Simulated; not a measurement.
**Where the states of GaSb lie**

```xyz
2
Lattice="0.0000 3.1081 3.1081 3.1081 0.0000 3.1081 3.1081 3.1081 0.0000" Properties=species:S:1:pos:R:3 pbc="T T T"
Ga    0.0000    0.0000    0.0000
Sb    1.5540    1.5540    1.5540
```

The conventional cell has a = 6.216 Å, b = 6.216 Å, c = 6.216 Å, α = 90.00°, β = 90.00°, γ = 90.00°. Ga (atom 1) is surrounded by 4 Sb at 2.69 Å. Sb (atom 2) has 4 Ga at 2.69 Å as nearest neighbours.

The cell was built from the zincblende type and relaxed in the same program, and has space group F-43m; it needn't be a known or the stable phase.

No spin–orbit coupling, which matters for the heavy atoms here.

The calculation used an electronic-structure code, DFT, PBE, all-electron LAPW, scalar-relativistic.

Sampling and basis: a Γ-centred 9×9×9 k mesh, Fermi–Dirac smearing of 0.08 eV, basis error target 1 meV/atom, no spin polarisation.

States per eV and cell, averaged over 0.6 eV, from -9.4 to 2.4 eV, with energies (bin centres) from the Fermi level; empty bins are left out. 

| E (eV) | total |
| --- | --- |
| -9.2 | 1.26 |
| -6.8 | 0.15 |
| -6.2 | 1.55 |
| -5.6 | 0.68 |
| -5.0 | 0.37 |
| -4.4 | 0.24 |
| -3.8 | 0.16 |
| -3.2 | 1.33 |
| -2.6 | 1.60 |
| -2.0 | 1.76 |
| -1.4 | 1.48 |
| -0.8 | 0.59 |
| -0.2 | 0.10 |
| 0.4 | 0.05 |
| 1.0 | 0.56 |
| 1.6 | 1.89 |
| 2.2 | 1.02 |

Timing: the run behind this (2 atoms in its input) took 29 s (wall time) on one thread (processor not recorded). The program was a development build.
